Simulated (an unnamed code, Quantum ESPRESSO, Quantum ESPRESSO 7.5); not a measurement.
**Gate doping of honeycomb AlN, 1 layer**

How rigid are the bands of honeycomb AlN, 1 layer under field-effect doping?

Calculated with Quantum ESPRESSO 7.5; plane-wave DFT, LDA, GBRV ultrasoft pseudopotentials (geometry by the unnamed code with PAW datasets; geometry under PBE).

**1. Starting point**

The cell holds 2 atoms: 1 N and 1 Al. Its edges and angles: a = 3.130 Å, b = 3.130 Å, c = 22.000 Å, α = 90.0°, β = 90.0°, γ = 120.0°. It derives from AlN. Vacuum lies along c.

Structure file:

```cif
data_structure
_symmetry_space_group_name_H-M 'P 1'
_symmetry_Int_Tables_number 1
_cell_length_a 3.1300
_cell_length_b 3.1300
_cell_length_c 22.0000
_cell_angle_alpha 90.000
_cell_angle_beta 90.000
_cell_angle_gamma 120.000
_cell_volume 186.66
loop_
_atom_site_label
_atom_site_type_symbol
_atom_site_fract_x
_atom_site_fract_y
_atom_site_fract_z
_atom_site_occupancy
N1 N 0.66667 0.33333 0.50000 1
Al2 Al 0.33333 0.66667 0.50000 1
```

This sheet is a model structure: its symmetry is held, and its stability is not tested here.

**2. Relaxation with the unnamed code**

The geometry comes first, from a plane-wave PAW code, so that the later runs on this slab share one structure.

input.yaml

```yaml
crystal:
  lattice:
    - [3.13, 0.0, 0.0]
    - [-1.565, 2.7106595138, 0.0]
    - [0.0, 0.0, 22.0]
  atoms:
    - { symbol: "N", position: [0.6666666667, 0.3333333333, 0.5] }
    - { symbol: Al, position: [0.3333333333, 0.6666666667, 0.5] }
kpoints:
  mp_grid: { grid: [12, 12, 1] }
hamiltonian:
  xc: pbe
scf:
  occupations: { method: fermi_dirac, width: 0.05 }
  convergence: { dr2_threshold: 1.0e-08 }
efield:
  axis: 3
  dipole_correction: true
  ramp_position: 0.97
  ramp_width: 0.04
relax:
  f_tol: 0.01
  cell: { fix: [c, alpha, beta] }
output:
  write_potential: true
  write_density: true
  volumetric_format: npy
```

On the command line:

```console
$ dft run input.yaml --threads 2 --pin off --max-ram 4096MiB --backend cpu --events-out ev --progress --plain --runs-dir out
```

Numbers of over 12 decimals in the logs are rounded to 6 here.

The program printed:

```text
Warning: relax.cell: scf.convergence.dr2_threshold = 1e-8 eV is looser than the 2e-10 eV advised for a relaxation that steers and ends on the stress (1e-10 eV for each atom of the cell: 2). What an SCF threshold leaves in a stress goes as its square root, and in the free energy as the threshold itself, and one threshold admits the most on a small cell: [figures from the program's tests cut] Set scf.convergence.dr2_threshold to 2e-10 eV or tighter. The threshold is an SCF's pass mark: one that does not reach it within its budget of iterations ends unconverged, or closes short of it on a stop that the run arms, and scf.convergence.dr2_threshold's page says what that costs each kind of run
Engine: dft, aarch64-unknown-linux-gnu
Pseudopotentials: kind: paw
Pseudopotential: N, paw, valence charge 5, recommended cutoff 420 eV (normal), N.paw
Pseudopotential: Al, paw, valence charge 3, recommended cutoff 420 eV (normal), Al.paw
Functional definition: PBE
  parameter kappa = 0.804
  parameter beta = 0.066725
  exchange = pbe_x(kappa = kappa, mu = beta*pi^2/3)
  correlation = pbe_c(beta = beta)
Crystal: 2 atoms, lattice volume = 186.656 Å³
Basis set: ecut = 420 eV, 3589 PW (Γ), exchange–correlation on 48×48×300 points (8 copies of the dense FFT grid, shifted against one another)
Bands: 8, of which v1, the nominal top of the filled ones, is band 4 counted from 1 (3 counted from 0)
Symmetry: 6 space group operations
k-points: 19 of 144 (time reversal used)
Non-local potential: N, projectors of the file, l = 0: 2, l = 1: 2, l = 2: 1
Non-local potential: Al, projectors of the file, l = 0: 2, l = 1: 2, l = 2: 1
PAW form: soft (Blöchl's): semilocal exchange-correlation on the pseudo side does not see the compensation charge
PAW one-centre angular grid: N, 110 points (default); XC on 64 Gauss nodes
PAW one-centre angular grid: Al, 110 points (default); XC on 64 Gauss nodes
Initial density: superposition of atomic densities (neutral atoms: chi_scale 0, normalization atom), corrected by the library's trained network
Initial wavefunctions: pseudopotential atomic-orbital guess
Functional: x = pbe(κ = 0.804, μ = 0.219515), c = pbe(β = 0.066725)
SCF iter   1: F=—  HF=-923.230417 eV  |F-HF|=—  |Δ(HF+E_count)|=         —  Δρ=7.90e-4  dr2=9.42e-4  ethr=1.77e-3  p=0.000 e·Å  D=9.20e-7 V/Å  ΔV_dip=-0.00 eV  dr2_dipole=6.40e-11  V_vac-E_F(+/−)=3.71/3.71 eV  ⟨swp⟩=7.1  Hψ=1404  notcnv=0
efield: sawtooth ramp at fractional position 0.9700 (set: `efield.ramp_position`, or a place that a band, a saddle search or an elastic batch's reference lends), width 0.0400; the density the first Hamiltonian is built on has a dipole p = 0.000 e·Å; the dipole correction subtracts the counter field D = 9.20e-7 V/Å, which shifts the + side's vacuum level by -0.00 eV against the − side's; the planar-averaged density in the ramp window peaks in size at 1.9e-6 e/Å³
preconditioner: auto → none  [insulator: Δε(μ)=2.924 eV  Ē_g=11.348 eV  σ=0.050 eV  W_gap=1.00  n_scr=10 (ndim 8)  ℏωp=7.7 eV  f_vac=0.769  D(μ)=0.00/eV (n_scr^D=0)  ε∞_Penn≈1.5]
SCF iter   2: F=—  HF=-923.232347 eV  |F-HF|=—  |Δ(HF+E_count)|=   1.93e-3  Δρ=4.05e-4  dr2=2.40e-4  ethr=1.18e-5  p=0.000 e·Å  D=6.49e-6 V/Å  ΔV_dip=-0.00 eV  dr2_dipole=2.91e-10  V_vac-E_F(+/−)=3.78/3.78 eV  ⟨swp⟩=2.4  Hψ=447  notcnv=0
SCF iter   3: F=—  HF=-923.233462 eV  |F-HF|=—  |Δ(HF+E_count)|=   1.11e-3  Δρ=3.19e-4  dr2=2.17e-4  ethr=3.00e-6  p=-0.000 e·Å  D=-1.89e-5 V/Å  ΔV_dip=0.00 eV  dr2_dipole=2.28e-9  V_vac-E_F(+/−)=3.80/3.80 eV  ⟨swp⟩=2.6  Hψ=315  notcnv=0
SCF iter   4: F=—  HF=-923.233506 eV  |F-HF|=—  |Δ(HF+E_count)|=   4.41e-5  Δρ=2.39e-5  dr2=1.32e-6  ethr=2.72e-6  p=0.000 e·Å  D=1.32e-6 V/Å  ΔV_dip=-0.00 eV  dr2_dipole=3.29e-12  V_vac-E_F(+/−)=3.83/3.83 eV  ⟨swp⟩=2.4  Hψ=280  notcnv=0
SCF iter   5: F=—  HF=-923.233409 eV  |F-HF|=—  |Δ(HF+E_count)|=   9.68e-5  Δρ=9.21e-6  dr2=1.27e-7  ethr=1.65e-8  p=-0.000 e·Å  D=-7.82e-7 V/Å  ΔV_dip=0.00 eV  dr2_dipole=7.40e-12  V_vac-E_F(+/−)=3.83/3.83 eV  ⟨swp⟩=2.5  Hψ=300  notcnv=0
SCF iter   6: F=-923.233409 eV  HF=-923.233409 eV  |F-HF|=5.80e-9  |Δ(HF+E_count)|=   2.83e-7  Δρ=1.77e-6  dr2=7.91e-9  ethr=1.25e-10  p=0.000 e·Å  D=4.34e-6 V/Å  ΔV_dip=-0.00 eV  dr2_dipole=9.67e-11  V_vac-E_F(+/−)=3.84/3.84 eV  ⟨swp⟩=7.0  Hψ=887  notcnv=0
SCF 1 converged in 6 iterations: F = -923.233409 eV  dr2 = 7.91e-9
  greatest PAW one-centre occupation: 0.790 electrons in one spin orbital (limit 2), on the N atom at site 0 (counted from 0), in its partial waves of l = 0
relax step   1: F+E_penalty+E_count = -923.23340919 eV  Δ(F+E_penalty+E_count) = +0.000e0 eV  max|allowed force component| = 3.230e-5 eV/Å  Δτ_max = 0.0000 Å  P = -0.060 GPa  Ω = 186.656 Å³  fix = [c, alpha, beta]  reactions: c +0.000 GPa  (6 SCF iters, accepted)
Crystal: 2 atoms, lattice volume = 186.496 Å³
Initial density: handed on by an earlier stage of this run
Initial wavefunctions: those handed on with the density
iter 1 solved again at ethr=4.38e-7 eV; its pass at ethr=3.10e-3 eV (dr2=3.50e-5 eV) is discarded
SCF iter   1: F=—  HF=-923.233661 eV  |F-HF|=—  |Δ(HF+E_count)|=         —  Δρ=1.17e-4  dr2=3.48e-5  ethr=4.38e-7  p=0.000 e·Å  D=4.34e-6 V/Å  ΔV_dip=-0.00 eV  dr2_dipole=3.31e-10  V_vac-E_F(+/−)=3.84/3.84 eV  ⟨swp⟩=1.0  Hψ=1125  notcnv=0
efield: sawtooth ramp at fractional position 0.9700 (set: `efield.ramp_position`, or a place that a band, a saddle search or an elastic batch's reference lends), width 0.0400; the density the first Hamiltonian is built on has a dipole p = 0.000 e·Å; the dipole correction subtracts the counter field D = 4.34e-6 V/Å, which shifts the + side's vacuum level by -0.00 eV against the − side's; the planar-averaged density in the ramp window peaks in size at 2.2e-8 e/Å³
preconditioner: auto → none  [insulator: Δε(μ)=2.905 eV  Ē_g=11.442 eV  σ=0.050 eV  W_gap=1.00  n_scr=10 (ndim 8)  ℏωp=7.7 eV  f_vac=0.778  D(μ)=0.00/eV (n_scr^D=0)  ε∞_Penn≈1.5]
SCF iter   2: F=—  HF=-923.233546 eV  |F-HF|=—  |Δ(HF+E_count)|=   1.16e-4  Δρ=8.35e-5  dr2=1.13e-5  ethr=4.34e-7  p=-0.000 e·Å  D=-8.34e-6 V/Å  ΔV_dip=0.00 eV  dr2_dipole=1.61e-10  V_vac-E_F(+/−)=3.83/3.83 eV  ⟨swp⟩=2.0  Hψ=228  notcnv=0
SCF iter   3: F=—  HF=-923.233544 eV  |F-HF|=—  |Δ(HF+E_count)|=   1.45e-6  Δρ=1.39e-5  dr2=2.37e-7  ethr=1.41e-7  p=-0.000 e·Å  D=-2.78e-6 V/Å  ΔV_dip=0.00 eV  dr2_dipole=6.40e-13  V_vac-E_F(+/−)=3.83/3.83 eV  ⟨swp⟩=2.1  Hψ=210  notcnv=0
SCF iter   4: F=—  HF=-923.233533 eV  |F-HF|=—  |Δ(HF+E_count)|=   1.15e-5  Δρ=1.10e-6  dr2=1.44e-9  ethr=1.25e-10  p=-0.000 e·Å  D=-4.06e-6 V/Å  ΔV_dip=0.00 eV  dr2_dipole=4.82e-12  V_vac-E_F(+/−)=3.83/3.83 eV  ⟨swp⟩=7.2  Hψ=891  notcnv=0
SCF iter   5: F=-923.233533 eV  HF=-923.233533 eV  |F-HF|=3.14e-10  |Δ(HF+E_count)|=  4.39e-10  Δρ=2.47e-7  dr2=3.47e-10  ethr=1.80e-11  p=-0.000 e·Å  D=-4.07e-7 V/Å  ΔV_dip=0.00 eV  dr2_dipole=4.56e-11  V_vac-E_F(+/−)=3.83/3.83 eV  ⟨swp⟩=5.5  Hψ=754  notcnv=0
SCF 2 converged in 5 iterations: F = -923.233533 eV  dr2 = 3.47e-10
relax step   2: F+E_penalty+E_count = -923.23353270 eV  Δ(F+E_penalty+E_count) = -1.235e-4 eV  max|allowed force component| = 3.720e-5 eV/Å  Δτ_max = 0.0000 Å  P = -0.032 GPa  Ω = 186.496 Å³  energy of the carried Pulay correction = +5.449e-5 eV  fix = [c, alpha, beta]  reactions: c +0.000 GPa  (5 SCF iters, accepted)
Initial wavefunctions: pseudopotential atomic-orbital guess (no wavefunctions were taken with the density)
iter 1 solved again at ethr=2.50e-7 eV; its pass at ethr=3.10e-3 eV (dr2=2.00e-5 eV) is discarded
SCF iter   1: F=—  HF=-923.233606 eV  |F-HF|=—  |Δ(HF+E_count)|=         —  Δρ=1.72e-6  dr2=1.56e-9  ethr=2.50e-7  p=-0.000 e·Å  D=-4.07e-7 V/Å  ΔV_dip=0.00 eV  dr2_dipole=4.51e-11  V_vac-E_F(+/−)=3.83/3.83 eV  ⟨swp⟩=3.7  Hψ=1923  notcnv=0
efield: sawtooth ramp at fractional position 0.9700 (set: `efield.ramp_position`, or a place that a band, a saddle search or an elastic batch's reference lends), width 0.0400; the density the first Hamiltonian is built on has a dipole p = -0.000 e·Å; the dipole correction subtracts the counter field D = -4.07e-7 V/Å, which shifts the + side's vacuum level by +0.00 eV against the − side's; the planar-averaged density in the ramp window peaks in size at 2.0e-8 e/Å³
eigensolver tolerance schedule: the retry pair's looser diagonalisation over-reported the residual by 12836.04 of it (diagonalisation noise at an unbounded share of the residual, at the tolerance the schedule requests for it); recorded, not acted on — ethr = c·dr2/N_el stays at c = 1.0e-1
preconditioner: auto → none  [insulator: Δε(μ)=2.900 eV  Ē_g=11.433 eV  σ=0.050 eV  W_gap=1.00  n_scr=10 (ndim 8)  ℏωp=7.7 eV  f_vac=0.778  D(μ)=0.00/eV (n_scr^D=0)  ε∞_Penn≈1.5]
SCF iter   2: F=—  HF=-923.233489 eV  |F-HF|=—  |Δ(HF+E_count)|=   1.18e-4  Δρ=1.15e-6  dr2=9.07e-10  ethr=1.95e-11  p=-0.000 e·Å  D=-5.08e-6 V/Å  ΔV_dip=0.00 eV  dr2_dipole=2.14e-11  V_vac-E_F(+/−)=3.83/3.83 eV  ⟨swp⟩=12.3  Hψ=1231  notcnv=0
SCF iter   3: F=-923.233489 eV  HF=-923.233489 eV  |F-HF|=4.64e-10  |Δ(HF+E_count)|=  2.92e-10  Δρ=7.07e-7  dr2=1.58e-10  ethr=1.13e-11  p=-0.000 e·Å  D=-2.90e-6 V/Å  ΔV_dip=0.00 eV  dr2_dipole=4.72e-13  V_vac-E_F(+/−)=3.83/3.83 eV  ⟨swp⟩=5.2  Hψ=761  notcnv=0
SCF 3 converged in 3 iterations: F = -923.233489 eV  dr2 = 1.58e-10
relax step   3: F+E_penalty+E_count = -923.23348871 eV  Δ(F+E_penalty+E_count) = +4.399e-5 eV  max|allowed force component| = 5.707e-5 eV/Å  Δτ_max = 0.0000 Å  P = -0.033 GPa  Ω = 186.496 Å³  fix = [c, alpha, beta]  reactions: c +0.000 GPa  stress off target by 4.93e-2 GPa on what of the cell is left free  SCF on the basis re-selected at this cell (its energy is not comparable with the rows above)  (3 SCF iters)
basis re-selected at this cell: Δ(F+E_penalty+E_count) = +4.399e-5 eV, ΔP = -0.001 GPa vs the last step (what re-selecting the basis moved, of the pressure what is left beyond the Pulay correction that the steps carried, after the strain that the cell walked since its last selection, with what the two solves' SCF thresholds leave and, on support functions, any second-order correction that the steps lacked; it is no m [...]
WARN: The output density's exchange-correlation potential varies sharply where the density is thin. Do not read a vacuum level from v_tot or v_xc, or from such a field of the output density. On a cell that repeats whose density bears no net charge and no dipole along the vacuum's axis use v_es (v_loc + v_h of the components); under efield.dipole_correction with no amplitude use v_es + v_field, which holds any externa [...]
SCF converged after 3 iterations
Free energy (F): -923.233489 eV
Harris-Foulkes:  -923.233489 eV  (|F-HF|=4.64e-10)
Internal energy: -923.233489 eV  (E = F + TS)
E sigma→0 (E₀):  -923.233489 eV
Fermi energy:    -2.441795 eV
Dipole field:    D = -0.000004 V/Å  (p = -0.000004 e·Å, saw-weighted, corrected)
Work function:   Φ+ = 3.8335 eV   Φ− = 3.8334 eV
Levels:          The Fermi level and band energies are counted from a zero that moves with the ramp; work functions are not
--- Per-component energies (eV) ---
  E_band       = -69.165136
  E_kinetic    = 155.683406
  E_local      = -2359.528820  (includes V_loc(G=0)·N_el)
  E_nonlocal   = 55.963149
  E_hartree    = 1103.703922
  E_xc         = -100.040812
  E_vxc        = -105.431965  (∫ρ·V_xc dr)
  E_paw        = -595.168803  (= ΣΔE_a)
  E_vpaw       = -23.258679  (= ΣTr[D̂ρ^β])
  E_aug_tail   = 0.000095  (compensation charges beyond the density's cutoff)
  E_efield     = 0.000000  (sawtooth field / dipole correction)
  E_vefield    = 0.000007  (∫n·V_field dr)
  E_ewald      = 816.154375
  E_smearing   = -0.000000  (= −TS)
  E_closure    = -0.000000  (closes the sum)
  Σ components = -923.233489   (vs F -923.233489, Δ=0.00e0)
--- Forces (eV/Å), atoms counted from 1 ---
  atom   1  N      0.00000000     0.00000000    -0.00005546
  atom   2  Al    -0.00000000    -0.00000000     0.00005868
  max |Σ_I F_I| component: 3.22e-6 eV/Å
--- Stress (GPa, compression-positive) ---
       -0.049310       0.000000       0.000000
        0.000000      -0.049310      -0.000000
        0.000000      -0.000000       0.000094
  P = ⅓ Tr σ = -0.0328 GPa (-0.328 kbar)
--- Band table (eV; the first three rows and the last of 19) ---
  k-point 0: bands = ["-17.5962", "-6.1741", "-4.6444", "-4.6444", "-1.0266", "0.9421", "1.3782", "1.9845"]
  k-point 1: bands = ["-17.5221", "-6.0794", "-5.0272", "-4.7000", "-0.7655", "1.0546", "1.5291", "2.1540"]
  k-point 2: bands = ["-17.3100", "-5.9070", "-5.8038", "-4.8466", "-0.1679", "1.3663", "1.9696", "2.5687"]
  k-point 18: bands = ["-16.0293", "-7.7573", "-7.5232", "-3.9271", "2.0971", "4.1465", "4.3680", "5.2032"]
--- Relaxed structure (2 steps of the walk, 2 accepted, 1 SCFs on fresh bases) ---
  F+E_penalty+E_count = -923.23348871 eV   max|allowed force component| = 5.707e-5 eV/Å   (the final SCF, on the basis selected at the relaxed cell)
  cell:  # Å, volume = 186.4960 Å³
    - [3.128658, 0.0, 0]
    - [-1.564329, 2.709497, 0]
    - [0, 0, 22.0]
  atoms:
    - { symbol: N, position: [0.666667, 0.333333, 0.500000] }
    - { symbol: Al, position: [0.333333, 0.666667, 0.500000] }
```

The job ended after 3.9 s (2 threads of Arm Neoverse V2, shared host; peak memory 0.4 GiB; 7.6 s of CPU time).

Little changed from the start: no atom moved by 0.005 Å and no cell edge by 0.1 %.

Read from the output:

```
free energy                                                      : -923.2335 eV
Fermi energy                                                     : -2.442 eV
gap by band count                                                : 2.900 eV
symmetry operations                                              : 6
dipole along the normal                                          : -3.98e-6 e·Å
vacuum level at the upper face over a Fermi level inside the gap : 3.834 eV
vacuum level at the lower face over a Fermi level inside the gap : 3.833 eV
```

(Continued in part 2 of 7.)

[Logs are printed without paths, hosts, clocks, repeated set-up lines and the standing remarks that a program may print on its own settings, such as how far it seeks lower states.]

[Hosts, paths, dates, database ids (printed as entryN), source tags and the programs' standing remarks are cut or masked in the printed files.]

[Maps of the electrostatic potential energy from the unnamed code leave out the sawtooth potential of an applied field or a dipole correction, so their vacuum need not be flat; planar profiles and work functions include it.]
